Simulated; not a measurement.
The calculation used DFT PBE, scalar-relativistic, plane waves, PAW. All cells share a 420 eV cutoff and Γ-centred k meshes spaced at most about 0.3 Å⁻¹ (2π included). No spin polarisation in the final relaxations.

Temperature and zero-point effects are left out.

Two forms of ScAl₃N₄ were relaxed alike.

A.

```xyz
8
Lattice="2.9951 0.0000 0.0000 0.0000 2.9951 0.0000 0.0000 0.0000 8.3286" Properties=species:S:1:pos:R:3 pbc="T T T"
Sc    1.4976    1.4976    0.0000
Al    0.0000    0.0000    6.1541
Al    0.0000    0.0000    2.1745
Al    1.4976    1.4976    4.1643
N     0.0000    0.0000    0.0000
N     1.4976    1.4976    2.1986
N     0.0000    0.0000    4.1643
N     1.4976    1.4976    6.1300
```

B.

```xyz
8
Lattice="-2.1268 2.1268 4.1291 2.1268 -2.1268 4.1291 2.1268 2.1268 -4.1291" Properties=species:S:1:pos:R:3 pbc="T T T"
Sc    0.0000    0.0000    4.1291
Al    0.0000    2.1268    2.0645
Al    2.1268    0.0000    2.0645
Al    0.0000    0.0000    0.0000
N     0.0000    2.1268    0.0000
N     2.1268    0.0000    0.0000
N     0.0000    0.0000    1.9617
N     0.0000    0.0000    6.2964
```

Question: Which placement of the atoms is lower in energy, and by how much?

Answer: A is lower, by 16 meV/atom. The two share one framework of sites and differ in which element sits where. A has Sc and Al ordered on rock salt sites, space group P4/mmm (No. 123), 9.3 Å³/atom and a gap of 0.74 eV on its mesh; B has Sc and Al ordered on rock salt sites, space group I4/mmm (No. 139), 9.3 Å³/atom and a gap of 1.96 eV. Counting N atoms around Al and Sc (those within 1.25 times the shortest such distance or 1.15 times the sum of covalent radii), A and B both have Sc 6, Al 6. In A, Sc has 6 N at 2.12–2.20 Å, 4 Sc at 3.00 Å and 8 Al at 3.04 Å; Al on a site of symmetry 4mm is surrounded by 1 N at 1.99 Å, 5 N at 2.12–2.17 Å, 8 Al at 2.91–3.00 Å and 4 Sc at 3.04 Å; around N on a site of symmetry 4/mmm lie 4 Sc at 2.12 Å and 2 Al at 2.17 Å; 3 more sites not described. In B, Sc is surrounded by 6 N at 2.13–2.17 Å and 12 Al at 2.96–3.01 Å; around Al on a site of symmetry -4m2 lie 6 N at 2.06–2.13 Å, 4 Sc at 2.96 Å and 8 Al at 2.96–3.01 Å; N on a site of symmetry mmm has 4 Al at 2.06–2.13 Å and 2 Sc at 2.13 Å; 2 more sites not described. Both come from invented guesses. A third cell relaxed alike, in P3m1, lies 98 meV/atom below the lower of the two.

Kohn–Sham gaps at this level usually fall short of measured ones. Cells relaxed within their symmetry can be saddle points.

Time and hardware: 3 of the runs behind this (PBE cell relaxation; inputs of 8 atoms) took 33 to 68 s of wall time each, on one thread of Arm Neoverse V1. Launch command: `dft run input.yaml --threads 1 --pin off --max-ram 2560MiB --backend cpu --events-out ev --progress --plain --runs-dir out`. The hosts were shared, and the program was a development build.
